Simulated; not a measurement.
Level of theory: DFT PBE, scalar-relativistic, plane waves, PAW. Settings: cutoff 420 eV, Γ-centred meshes spaced at most about 0.3 Å⁻¹, and about 0.25 Å⁻¹ or finer for metals (2π included), Gaussian smearing. No spin polarisation.

Temperature and zero-point effects are left out.

Two forms of Bi₂P were relaxed alike.

A.

```
Bi P
1.0
     3.32660   -1.91299    0.00000
     3.32660    1.91299    0.00000
    -2.29873    0.00000    6.50973
Bi P
2 1
Direct
  0.76394 0.76394 0.28081
  0.23606 0.23606 0.71919
  0.00000 0.00000 0.00000
```

B.

```
Bi P
1.0
     5.85377    0.00000    0.00000
     0.00000    7.80063    0.00000
     0.00000    0.00000    3.78594
Bi P
4 2
Direct
  0.18968 0.35274 0.00000
  0.81032 0.64726 0.00000
  0.68968 0.14726 0.50000
  0.31032 0.85274 0.50000
  0.00000 0.00000 0.00000
  0.50000 0.50000 0.50000
```

Question: Which form is favoured at zero pressure, and by what margin per atom?

Answer: A is lower, by 44 meV/atom. A has space group C2/m (No. 12), 27.6 Å³/atom and no gap on its mesh; B has space group Pnnm (No. 58), 28.8 Å³/atom and no gap. The denser one is the lower, and pressure would at first widen the difference. Even the lower one lies +0.18 eV/atom against the reference forms of the elements (uncorrected), so neither is stable at this level. In A, Bi is surrounded by 3 P at 2.87 Å; P is surrounded by 6 Bi at 2.87 Å. In B, Bi has 3 P at 2.86–2.97 Å and 1 Bi at 3.20 Å; P is surrounded by 6 Bi at 2.86–2.97 Å. Both come from invented guesses.

Spin–orbit coupling, which can matter for Bi, is left out. In C2/m an odd number of electrons in the primitive cell allows no gap without spin; a larger cell or a magnetic state could open one. Cells relaxed within their symmetry can be saddle points.
